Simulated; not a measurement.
The calculation used an electronic-structure code, DFT PBE, scalar-relativistic, plane waves, PAW. All cells share a 420 eV cutoff and Γ-centred k meshes spaced at most about 0.3 Å⁻¹ (about 0.25 or finer for metals, 2π included). No spin polarisation.

These are static total energies at zero pressure.

Problem. Order these relaxed structures of SbSeBr₃ by energy, lowest first, with the energy over the lowest of them.
A.

```
Sb Se Br
1.0
     4.68618    2.70557    4.10197
    -4.68618    2.70557    4.10197
     0.00000   -5.41114    4.10197
Sb Se Br
1 1 3
Direct
  0.70817 0.70817 0.70817
  0.50658 0.50658 0.50658
  0.63384 0.07651 0.63384
  0.63384 0.63384 0.07651
  0.07651 0.63384 0.63384
```

B.

```
Sb Se Br
1.0
     2.63573   -7.65933    0.00000
     2.63573    7.65933    0.00000
     0.00000    0.00000    5.48989
Sb Se Br
1 1 3
Direct
  0.00000 0.00000 0.00000
  0.50000 0.50000 0.00000
  0.00000 0.50000 0.50000
  0.50000 0.00000 0.50000
  0.50000 0.50000 0.50000
```

Solution. A (0 meV/atom), B (572 meV/atom). Forms: A R3m; B Cmmm. B holds Br–Br chains (shortest 2.64 Å); in A the shortest Br–Br distance is 4.15 Å. Both come from invented guesses.

No dispersion correction is applied, so the spacing and binding between layers, chains or molecules are poorly described (Cmmm), and this can change margins and order among such cells. These runs have no spin–orbit coupling, which can matter for Sb. Cells relaxed within their symmetry can be saddle points. Some types were kept out of the candidates beforehand, so the set may lack a known form.
